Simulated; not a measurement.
# Relaxing PRu in the wurtzite type

First guess:

```yaml
crystal:
  lattice:
    - [3.87924, 0.00000, 0.00000]
    - [-1.93962, 3.35952, 0.00000]
    - [0.00000, 0.00000, 6.32317]
  atoms:
    - { symbol: Ru, position: [0.33333, 0.66667, 0.00000] }
    - { symbol: Ru, position: [0.66667, 0.33333, 0.50000] }
    - { symbol: P, position: [0.33333, 0.66667, 0.37600] }
    - { symbol: P, position: [0.66667, 0.33333, 0.87600] }
```

All numbers below come from DFT, PBE, PAW with the program's default frozen-core files, scalar-relativistic.

Cell and atoms relax within the symmetry of the start on a 11×11×6 k mesh with 0.03 eV Fermi–Dirac smearing.

The start is built from a prototype, known or not as a phase of this compound; the cutoff is 420 eV.

Question: What is the pressure of the first guess?

Answer: -15.72 GPa.

Question: What does it relax to?

Answer: a = 3.666 Å, b = 3.666 Å, c = 6.119 Å, α = 90.00°, β = 90.00°, γ = 120.00° (conventional cell), 17.80 Å³ per atom:
Space group P6_3mc (No. 186). a = 3.666 Å, b = 3.666 Å, c = 6.119 Å, α = 90.00°, β = 90.00°, γ = 120.00°
```csv
atom,site,symmetry,x,y,z
Ru,2b,3m.,0.3333,0.6667,0.0019
P,2b,3m.,0.3333,0.6667,0.3741
```

Question: How much energy does the relaxation release?

Answer: 158 meV/atom.

Time and hardware: the run behind this (4 atoms in its input) took 71 s of wall time on one thread (processor not recorded). The program was a development build.
